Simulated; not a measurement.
Theory: DFT PBE, scalar-relativistic, plane waves, PAW. Settings: cutoff 420 eV, Γ-centred meshes spaced at most about 0.3 Å⁻¹, and about 0.25 Å⁻¹ or finer for metals (2π included), Gaussian smearing. No spin polarisation.

Temperature and zero-point effects are left out.

Question: Order these relaxed structures of Al5Ga by energy, lowest first, with the energy over the lowest of them.
A.

```xyz
6
Lattice="2.8418 0.0000 0.0000 0.0000 2.8418 0.0000 0.0000 0.0000 12.4755" Properties=species:S:1:pos:R:3 pbc="T T T"
Al    1.4209    1.4209    2.1157
Al    0.0000    0.0000    4.1699
Al    1.4209    1.4209   10.3599
Al    0.0000    0.0000    8.3056
Al    1.4209    1.4209    6.2378
Ga    0.0000    0.0000    0.0000
```

B.

```xyz
6
Lattice="5.0954 0.0000 0.0000 -2.5477 4.4127 0.0000 0.0000 0.0000 4.5357" Properties=species:S:1:pos:R:3 pbc="T T T"
Al    1.7238    0.0000    2.2678
Al    2.5477    1.4709    0.0000
Al    0.0000    2.9418    0.0000
Al    1.6858    2.9199    2.2678
Al   -0.8619    1.4928    2.2678
Ga    0.0000    0.0000    0.0000
```

Answer: A (0 meV/atom), B (42 meV/atom). Forms: A P4/mmm; B P-62m. Counting all near atoms (those within 1.25 times the shortest distance at each site): A has Al 12, Ga 12; B has Al 12, Ga 12. Both come from invented guesses. The lowest form computed isn't among them: it has Al and Ga ordered on fcc sites, space group P-3m1 (No. 164), 16.8 Å³/atom and lies 7 meV/atom below the best shown.

Cells relaxed within their symmetry can be saddle points. Some structure types and database cells were kept out of the candidates from the start, so a known form may be missing.
